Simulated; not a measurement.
Relaxed sheet of GaN (a trial structure of the honeycomb type):

```
CELL_PARAMETERS angstrom
3.20648 0.00000 0.00000
-1.60324 2.77689 0.00000
0.00000 0.00000 28.00000
ATOMIC_POSITIONS crystal
Ga 0.33333 0.66667 0.50000
N 0.66667 0.33333 0.50000
```

Method: DFT PBE+D3(BJ), scalar-relativistic, plane waves, PAW. Cutoff 420 eV; k points 12×12×1 on the computed 2-atom cell (Γ-centred); Gaussian smearing, width 0.02 eV; no spin polarisation. The sheet is isolated along c (Coulomb cut-off).

Atoms relax at each strain; stress is positive in compression. Unstrained: gap 2.19 eV, thickness 0.000 Å.

Question: How does it respond to biaxial strain of -4, -2, +2, +4, +7 %?

Answer:
```
strain (%)  ΔE (meV/cell)  σxx (N/m)  σyy (N/m) gap
        -4          202.6      10.12      10.12  2.75 eV
        -2           47.5       4.49       4.49  2.52 eV
        +2           41.0      -3.51      -3.51  1.82 eV
        +4          154.1      -6.24      -6.24  1.43 eV
        +7          428.3      -9.13      -9.13  0.84 eV
```

Wall time of the runs with 2 atoms in the input, where recorded: PBE+D3(BJ) relaxation (5 runs), 19 to 24 s each; PBE+D3(BJ) cell relaxation, 27 s. They ran on one thread of AMD EPYC 7R43 (Zen 3). This isn't a like-for-like benchmark. The hosts were shared with other jobs. The program was a development build.
